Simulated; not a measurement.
An ordered 4-atom cell of Na2IBr on the rocksalt lattice (R-3m), relaxed with r2SCAN: 7 runs in a plane-wave code, each a construction of maximally localised Wannier functions. It is trigonal, R-3m (No. 166); conventional cell a = 4.392 Å, c = 21.491 Å, 29.92 Å³ an atom. Around Br lie 6 Na at 3.03 Å; around I lie 6 Na at 3.18 Å; around Na lie 3 Br at 3.03 Å and 3 I at 3.18 Å. Values at 0 K without nuclear motion; spin polarisation is off, and the phase may be a hypothetical one.

```
CELL_PARAMETERS angstrom
2.19624 1.26800 7.16364
-2.19624 1.26800 7.16364
0.00000 -2.53600 7.16364
ATOMIC_POSITIONS crystal
Br 0.00000 0.00000 0.00000
I 0.50000 0.50000 0.50000
Na 0.25626 0.25626 0.25626
Na 0.74374 0.74374 0.74374
```

Windows count from the top of the filled bands; a dash means that no such window was set (without an outer window there is no disentanglement). Rows marked drawn have settings drawn at random (some not listed).

```json
{"functional": "PBE", "SCF mesh": "6×6×6", "trial orbitals": "Br s, Br p, I s, I p", "functions": "8", "mesh": "4×4×4", "window (eV)": "–", "frozen (eV)": "–", "settings": "chosen", "Ω total (Å²)": "11.72", "Ω invariant (Å²)": "9.53", "largest spread (Å²)": "1.68", "least projectability": "0.98", "interpolation miss of the model's filled bands (eV, to the nearest computed level)": "0.034"}
{"functional": "PBE", "SCF mesh": "6×6×6", "trial orbitals": "Br s, Br p, I s, I p", "functions": "8", "mesh": "6×6×6", "window (eV)": "–", "frozen (eV)": "–", "settings": "chosen", "Ω total (Å²)": "12.11", "Ω invariant (Å²)": "9.90", "largest spread (Å²)": "1.73", "least projectability": "0.98", "interpolation miss of the model's filled bands (eV, to the nearest computed level)": "0.006"}
{"functional": "PBE", "SCF mesh": "6×6×6", "trial orbitals": "Br p, I p", "functions": "6", "mesh": "4×4×4", "window (eV)": "–", "frozen (eV)": "–", "settings": "chosen", "Ω total (Å²)": "11.59", "Ω invariant (Å²)": "11.52", "largest spread (Å²)": "2.26", "least projectability": "0.96", "interpolation miss of the model's filled bands (eV, to the nearest computed level)": "0.032"}
{"functional": "r2SCAN", "SCF mesh": "6×6×6", "trial orbitals": "Br s, Br p, I s, I p", "functions": "8", "mesh": "4×4×4", "window (eV)": "–", "frozen (eV)": "–", "settings": "chosen", "Ω total (Å²)": "11.48", "Ω invariant (Å²)": "9.27", "largest spread (Å²)": "1.64", "least projectability": "0.98", "interpolation miss of the model's filled bands (eV, to the nearest computed level)": "0.026"}
{"functional": "r2SCAN", "SCF mesh": "6×6×6", "trial orbitals": "Br p, I p", "functions": "6", "mesh": "4×4×4", "window (eV)": "–", "frozen (eV)": "–", "settings": "chosen", "Ω total (Å²)": "11.35", "Ω invariant (Å²)": "11.29", "largest spread (Å²)": "2.21", "least projectability": "0.97", "interpolation miss of the model's filled bands (eV, to the nearest computed level)": "0.025"}
{"functional": "HSE06", "SCF mesh": "4×4×4", "trial orbitals": "Br s, Br p, I s, I p", "functions": "8", "mesh": "4×4×4", "window (eV)": "–", "frozen (eV)": "–", "settings": "chosen", "Ω total (Å²)": "11.47", "Ω invariant (Å²)": "9.27", "largest spread (Å²)": "1.64", "least projectability": "0.98", "interpolation miss of the model's filled bands (eV, to the nearest computed level)": "–"}
{"functional": "PBE", "SCF mesh": "6×6×6", "trial orbitals": "Br p, I p", "functions": "6", "mesh": "3×3×3", "window (eV)": "–", "frozen (eV)": "–", "settings": "drawn", "Ω total (Å²)": "11.03", "Ω invariant (Å²)": "10.94", "largest spread (Å²)": "2.19", "least projectability": "0.97", "interpolation miss of the model's filled bands (eV, to the nearest computed level)": "0.147"}
```

For Br s, Br p, I s, I p with PBE the spread goes 11.72 Å² (4×4×4), 12.11 Å² (6×6×6): finite differences on a coarse mesh understate it.

Spin-orbit coupling is left out, which matters wherever the heavy atoms make up the band edges.

Timing: 7 timed runs behind this (inputs of 4 atoms) took 3.9 s to 2.1 min of wall time each (median 7.3 s), on 4 threads of Arm Neoverse V1. Launch command: `dft run input.yaml --threads 4 --pin off --max-ram 3686MiB --backend cpu --events-out ev --progress --plain --runs-dir out`. The hosts were shared with other jobs. The program was a development build.
